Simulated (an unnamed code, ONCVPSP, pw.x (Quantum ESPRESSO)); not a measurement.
**C: does the ONCV potential hold in the solid?**

- Element: C
- Generator: ONCVPSP 4.0.1.1 (patched build)
- Type: optimised norm-conserving Vanderbilt (ONCV)
- Functional: PBE
- Relativity: scalar-relativistic
- Frozen core: [He]
- Valence charge: 4
- Reference configuration: 2s2 2p0.5 (charge +1.5)
- Partial waves: 2s: rc 0.90 bohr, ncon 3, nbas 6, qcut 8.9 1/bohr, local; 2p: rc 2.50 bohr, ncon 4, nbas 8, qcut 5.7 1/bohr, 3 projectors, debl 1.5 Ha; d scattering state at 0.26 Ha: rc 1.90 bohr, ncon 3, nbas 7, qcut 5.5 1/bohr, 2 projectors, debl 3.2 Ha
- Local potential: the s channel
- Core correction: Teter function fitted to the true core (icmod 2), fcfact 0.75

Atomic tests: cutoffs needed: 21 Ha and 28 Ha (the cutoffs (Ha) at which the residual kinetic energy of the hardest occupied pseudo-wave falls to 1 and 0.1 mHa per electron); ghost test: no bound ghost flagged; no localised positive-energy state flagged; largest excitation error: +297 meV (all-electron minus pseudo) for 2s2 2p2, out of 4 test configurations.

Crystal test: diamond C in pw.x 7.5, no spin, 13³ k-points, Fermi–Dirac smearing 0.01 Ry, cutoffs 65/260 Ry. The lattice is a test structure that the element need not adopt, and mesh and smearing are coarse.

pw.x input:

```
&control
  calculation='scf', prefix='x', pseudo_dir='./', outdir='./tmp', tstress=.true., disk_io='none'
/
&system
  ibrav=0, nat=2, ntyp=1, ecutwfc=65, ecutrho=260, nbnd=11,
  occupations='smearing', smearing='fd', degauss=0.01
/
&electrons
  conv_thr=1e-09, mixing_beta=0.4, electron_maxstep=70
/
ATOMIC_SPECIES
C 1.0 C.UPF
CELL_PARAMETERS angstrom
  0.00000000 1.78307175 1.78307175
  1.78307175 0.00000000 1.78307175
  1.78307175 1.78307175 0.00000000
ATOMIC_POSITIONS crystal
C 0.0000 0.0000 0.0000
C 0.2500 0.2500 0.2500
K_POINTS automatic
13 13 13 0 0 0
```

```bash
pw.x < C.scf.in > C.scf.out
```

Question: How does the run end?

Answer: It converges; the pressure is -110.33 GPa against 1.97 GPa from all-electron LAPW. The largest radius (2.50 bohr) exceeds half the bond length (1.46 bohr), so the spheres overlap, which is one possible source of error among others. A pressure error of this size marks a broken potential; the numbers have no physical meaning. The log shows:

```
     number of electrons       =         8.00
     number of Kohn-Sham states=           11
     kinetic-energy cutoff     =      65.0000  Ry
     charge density cutoff     =     260.0000  Ry
     scf convergence threshold =      1.0E-09
     Exchange-correlation= PBE
     number of k points=    84  Fermi-Dirac smearing, width (Ry)=  0.0100
     iteration #  1     ecut=    65.00 Ry     beta= 0.40
     total energy              =     -24.96500321 Ry
     estimated scf accuracy    <       0.08668966 Ry
     iteration #  2     ecut=    65.00 Ry     beta= 0.40
     total energy              =     -24.95737899 Ry
     estimated scf accuracy    <       0.02779590 Ry
     iteration #  3     ecut=    65.00 Ry     beta= 0.40
     total energy              =     -24.95861697 Ry
     estimated scf accuracy    <       0.00034316 Ry
     iteration #  4     ecut=    65.00 Ry     beta= 0.40
     total energy              =     -24.95866369 Ry
     estimated scf accuracy    <       0.00001559 Ry
     iteration #  5     ecut=    65.00 Ry     beta= 0.40
     total energy              =     -24.95866482 Ry
     estimated scf accuracy    <       0.00000065 Ry
     iteration #  6     ecut=    65.00 Ry     beta= 0.40
     total energy              =     -24.95866488 Ry
     estimated scf accuracy    <          2.9E-09 Ry
     iteration #  7     ecut=    65.00 Ry     beta= 0.40
     the Fermi energy is    14.6705 ev
!    total energy              =     -24.95866488 Ry
     estimated scf accuracy    <          1.7E-11 Ry
     smearing contrib. (-TS)   =      -0.00000000 Ry
     The total energy is F=E-TS. E is the sum of the following terms:
     one-electron contribution =       7.96518215 Ry
     hartree contribution      =       1.80473666 Ry
     xc contribution           =      -9.14961737 Ry
     ewald contribution        =     -25.57896632 Ry
     convergence has been achieved in   7 iterations
          total   stress  (Ry/bohr**3)                   (kbar)     P=    -1103.28
     Message from routine punch:
     Nothing written, as per user request (disk_io='none')
```

Run time: one of the runs behind this, made with ONCVPSP, took 3.9 s on one thread of Arm Neoverse N1. The command was `oncvpsp.x < C.dat > C.out`. The machine was shared with other jobs.
